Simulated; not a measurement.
## Relaxing carbon (omega (AlB2-type))

The calculation used an electronic-structure code, DFT, PBEsol, plane waves (420 eV) with PAW, scalar-relativistic. (PAW data from PBE, frozen cores regenerated.)

k-point mesh 11×11×15, Fermi-Dirac smearing 0.1 eV, no spin polarisation. Cell and atoms relax.

Starting structure:

```yaml
crystal:
  lattice:
    - [3.3438265309, 0.0, 0.0]
    - [-1.6719132655, 2.8958387216, 0.0]
    - [0.0, 0.0, 2.0497656634]
  atoms:
    - { symbol: C, position: [0.0, 0.0, 0.0] }
    - { symbol: C, position: [0.3333333333, 0.6666666667, 0.5] }
    - { symbol: C, position: [0.6666666667, 0.3333333333, 0.5] }
hamiltonian:
  xc: pbesol
  pseudopotentials:
    kind: paw
    paw:
      C: "pseudopotentials/C.paw"
basis:
  ecutwfc: 420
  fft_grid_basis: typed
kpoints:
  mp_grid: { grid: [11, 11, 15], shift: [0, 0, 0] }
magnetization:
  spin_polarized: false
scf:
  occupations: { method: fermi_dirac, width: 0.1 }
relax:
  max_steps: 60
  f_tol: 0.01
  cell: {}
```

Problem. What cell does the relaxation end in?

Solution. P6/mmm with a = 5.922 Å, c = 1.283 Å (c/a = 0.217); 12.98 Å³ per atom against 6.62 at the start (96.3 %).

The cell has left the omega (AlB2-type) structure type; it ends in P6/mmm.

Problem. How much energy does the relaxation gain?

Solution. 3049.6 meV per atom.

The PBEsol relaxation behind this (3 atoms in its input) took 30 s of wall time on 2 threads of Arm Neoverse V2. The host was shared with other jobs. The program was a development build.
